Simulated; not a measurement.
Method: DFT PBE, scalar-relativistic, plane waves, PAW. Settings: cutoff 420 eV, Γ-centred meshes spaced at most about 0.3 Å⁻¹, and about 0.25 Å⁻¹ or finer for metals (2π included), Gaussian smearing. No spin polarisation.

These are static total energies at zero pressure.

Compare these two cells of In4S3, each relaxed at this level.

A.

```
In S
1.0
     3.89347    0.00000    0.00000
    -1.94673    3.37184    0.00000
     0.00000    0.00000   13.58015
In S
4 3
Direct
  0.33333 0.66667 0.37111
  0.66667 0.33333 0.62889
  0.66667 0.33333 0.91299
  0.33333 0.66667 0.08701
  0.00000 0.00000 0.18864
  0.00000 0.00000 0.81136
  0.00000 0.00000 0.50000
```

B.

```
In S
1.0
     2.00254    1.15617   12.50477
    -2.00254    1.15617   12.50477
     0.00000   -2.31234   12.50477
In S
4 3
Cartesian
  0.0000 0.0000 5.1254
  0.0000 0.0000 32.3889
  0.0000 0.0000 26.6805
  0.0000 0.0000 10.8338
  0.0000 0.0000 16.1920
  0.0000 0.0000 21.3223
  0.0000 0.0000 0.0000
```

Question: Which would you expect to be lower, and how large is the difference?

Answer: B is lower, by 23 meV/atom. A has space group P-3m1 (No. 164), 25.5 Å³/atom and no gap on its mesh; B has space group R-3m (No. 166), 24.8 Å³/atom and no gap. Counting S atoms around In (those within 1.25 times the shortest such distance or 1.15 times the sum of covalent radii; a plus sign parts nearer from farther groups; a slash parts the counts of unlike sites), A has In 3/3+3 and B has In 3/6. In A, around In on its first site lie 3 S at 2.85 Å and 3 S at 3.35 Å; In on its second site has 3 S at 2.64 Å; around S on a site of symmetry 3m lie 3 In at 2.64 Å; 1 more site not described. In B, In on its first site is surrounded by 3 S at 2.72 Å and 3 In at 3.23 Å; In on its second site is surrounded by 3 S at 2.85 Å and 3 S at 3.07 Å; S on a site of symmetry 3m is surrounded by 3 In at 2.72 Å and 3 In at 3.07 Å; 1 more site not described. Both come from invented guesses. The lowest form computed isn't among them: it has space group P-6m2 (No. 187), 31.0 Å³/atom and lies 41 meV/atom below the best shown.

For metals, differences of a few meV/atom aren't resolved. Cells relaxed within their symmetry can be saddle points. Some candidate types were left out of the draw beforehand, so a known form may be missing.

The preference for B is probably a matter of stacking. Both cells have the same sequence of In and S layers, including an In double layer, but the inner In sits in a trigonal prism of S in A and in a distorted octahedron in B. The prism places S atoms directly over one another, and their repulsion probably helps push the farther In–S contacts out to 3.35 Å, against 3.07 Å in B. Even the latter are weak contacts rather than full bonds.

Compactness alone doesn't decide the order, since the P-6m2 form is the least dense of the three and the lowest. With too little sulfur to oxidise all the indium to In(III), electrons remain for In–In bonding or In 5s lone pairs. The In–In contacts of 3.23 Å in B are long for localised two-centre bonds, which fits the absence of a gap. B is thus only the better of two unfavourable arrangements, and its stability against separation into indium and a sulfur-richer sulfide remains untested.
